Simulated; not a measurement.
**Two states of TiO**

```
CELL_PARAMETERS angstrom
4.64314 2.32157 2.32157
2.32157 4.64314 2.32157
2.32157 2.32157 4.64314
ATOMIC_POSITIONS crystal
Ti 0.00000 0.00000 0.00000
Ti 0.50000 0.50000 0.50000
O 0.25000 0.25000 0.25000
O 0.75000 0.75000 0.75000
```

Method: PBE, with U_eff = 1.05 eV on Ti d (all-electron-ortho-atomic projectors); PAW, plane waves to 420 eV, 6×6×6 Γ-centred mesh, fermi-dirac occupations (width 0.0196 eV), atoms fixed.

State A: no moments (no spin polarisation). State B: Ti1 up, Ti2 down (collinear spin).

Compare the two self-consistent states.

State B is lower by 121.9 meV an atom at zero smearing.

```csv
state,free energy (meV/atom),largest moment in a small sphere (μB),net moment (μB/cell),gap on mesh (eV),pressure (GPa),largest force (eV/Å)
A,121.7,0.00,0.00,metal,-29.9,0.00
B,0.0,1.20,0.00,metal,-23.3,0.00
```

Origin: a known structure type with other elements, at an estimated volume, so it need not be a known compound. Caveats: the k mesh is coarse if the cell is a metal; atoms or cell far from equilibrium.

Of two timed runs behind this (inputs of 4 atoms), the shorter needed 22 s of wall time and the longer 94 s, on one thread (processor not recorded). The program was a development build.
